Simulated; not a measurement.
# Structures of Ta2As3: which is lowest?

Plane-wave DFT with scalar-relativistic PAW potentials, cutoff 420 eV, Γ-centred meshes chosen by cell and gap, Gaussian smearing with energies taken to zero width. Every cell was relaxed (cell and atoms) in a run of its own, within the symmetry of its start. Functional: PBE.

Relaxed structures (starts from databases or built by putting these elements on another compound's sites):
A. P-3m1, 5 atoms in the computed cell, a = 4.641 Å, c = 5.186 Å; sites (symmetry × multiplicity) Ta 3m. × 2, As -3m. × 1 + 3m. × 2; start: built
B. Pn-3m, 10 atoms in the computed cell, a = 6.120 Å; sites (symmetry × multiplicity) Ta .-3m × 4, As -42.m × 6; start: built

Q: Rank them by energy. Could pressure change the order?

A:
```tsv
structure	group	E − E(lowest) (meV/atom)	V (Å³/atom)	gap on mesh (eV)
A	P-3m1	0.0	19.35	0.00
B	Pn-3m	510	22.93	0.00
```

A is lowest, 510 meV/atom under B. The lowest is also the densest of these, so pressure wouldn't bring one of the others in at first order. Other structures may lie lower than all of these, and vibrations aren't counted.

Spin-orbit coupling is left out, which matters for the bands of heavy elements.

Run times: of two timed runs behind this (PBE cell relaxation; inputs of 5 to 10 atoms), the shorter took 66 s of wall time and the longer 80 s, on one thread of Intel Xeon 6975P-C (Granite Rapids). The hosts were shared, and the program was a development build.
